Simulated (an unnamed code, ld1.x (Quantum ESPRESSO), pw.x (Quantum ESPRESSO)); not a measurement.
From atom to crystal: TM potential for lanthanum (La)

lanthanum (La), norm-conserving Troullier–Martins (Kleinman–Bylander form), made with ld1.x (Quantum ESPRESSO) 7.5 (PBE, scalar-relativistic). Core [Xe], reference 4f0 5d1 6s2 6p0. Waves: 6s (bound): rc 3.40 bohr; 6p (bound, empty): rc 4.20 bohr; 5d (bound): rc 3.85 bohr; 4f (bound, empty): rc 1.40 bohr. Local part: all-electron potential smoothed inside 3.50 bohr (lloc = -2). Core correction: none.

Crystal test: bcc La in pw.x 7.5, no spin, 11³ k-points, Fermi–Dirac smearing 0.01 Ry, cutoffs 35/140 Ry. The lattice is a test structure that the element need not adopt, and mesh and smearing are coarse.

pw.x input:

```
&control
  calculation='scf', prefix='x', pseudo_dir='./', outdir='./tmp', tstress=.true., disk_io='low'
/
&system
  ibrav=0, nat=1, ntyp=1, ecutwfc=35, ecutrho=140, nbnd=8,
  occupations='smearing', smearing='fd', degauss=0.01
/
&electrons
  conv_thr=1e-09, mixing_beta=0.4, electron_maxstep=70
/
ATOMIC_SPECIES
La 1.0 La.UPF
CELL_PARAMETERS angstrom
  -2.11439468 2.11439468 2.11439468
  2.11439468 -2.11439468 2.11439468
  2.11439468 2.11439468 -2.11439468
ATOMIC_POSITIONS crystal
La 0.0000 0.0000 0.0000
K_POINTS automatic
11 11 11 0 0 0
```

```bash
pw.x < La.scf.in > La.scf.out
```

**Question.** How does the run end?

**Answer.** It converges; the pressure is 1.34 GPa against 0.21 GPa from all-electron LAPW. The largest radius (4.20 bohr) exceeds half the bond length (3.46 bohr), so the spheres overlap, which is one possible source of error among others. This is a poor potential for the solid. Atomic configuration tests: 2 of 7 tests not solved or not reliable. The logarithmic derivative shows an extra or strongly shifted pseudo pole above the reference energy (s near 0.83 Ry, p near 1.77 Ry). The log shows:

```
Message from routine setup:
     using ibrav=0 with symmetry is DISCOURAGED, use correct ibrav instead
     lattice parameter (alat)  =       6.9206  a.u.
     unit-cell volume          =     255.1613 (a.u.)^3
     number of electrons       =         3.00
     number of Kohn-Sham states=            8
     kinetic-energy cutoff     =      35.0000  Ry
     charge density cutoff     =     140.0000  Ry
     scf convergence threshold =      1.0E-09
     Exchange-correlation= PBE
     number of k points=    56  Fermi-Dirac smearing, width (Ry)=  0.0100
     iteration #  1     ecut=    35.00 Ry     beta= 0.40
     total energy              =      -2.89179434 Ry
     estimated scf accuracy    <       0.00053639 Ry
     iteration #  2     ecut=    35.00 Ry     beta= 0.40
     total energy              =      -2.89188737 Ry
     estimated scf accuracy    <       0.00020576 Ry
     iteration #  3     ecut=    35.00 Ry     beta= 0.40
     total energy              =      -2.89191057 Ry
     estimated scf accuracy    <       0.00000303 Ry
     iteration #  4     ecut=    35.00 Ry     beta= 0.40
     total energy              =      -2.89191166 Ry
     estimated scf accuracy    <       0.00000004 Ry
     iteration #  5     ecut=    35.00 Ry     beta= 0.40
     total energy              =      -2.89191170 Ry
     estimated scf accuracy    <          6.6E-09 Ry
     iteration #  6     ecut=    35.00 Ry     beta= 0.40
     the Fermi energy is     4.7428 ev
!    total energy              =      -2.89191170 Ry
     estimated scf accuracy    <          5.5E-11 Ry
     smearing contrib. (-TS)   =      -0.00937129 Ry
     The total energy is F=E-TS. E is the sum of the following terms:
     one-electron contribution =       2.46224304 Ry
     hartree contribution      =       0.00190285 Ry
     xc contribution           =      -1.24806768 Ry
     ewald contribution        =      -4.09861863 Ry
     convergence has been achieved in   6 iterations
          total   stress  (Ry/bohr**3)                   (kbar)     P=       13.42
```

Cost: one of the runs behind this took 5 s of wall time on one thread of Arm Neoverse V1. The host was shared, so the time is rough.
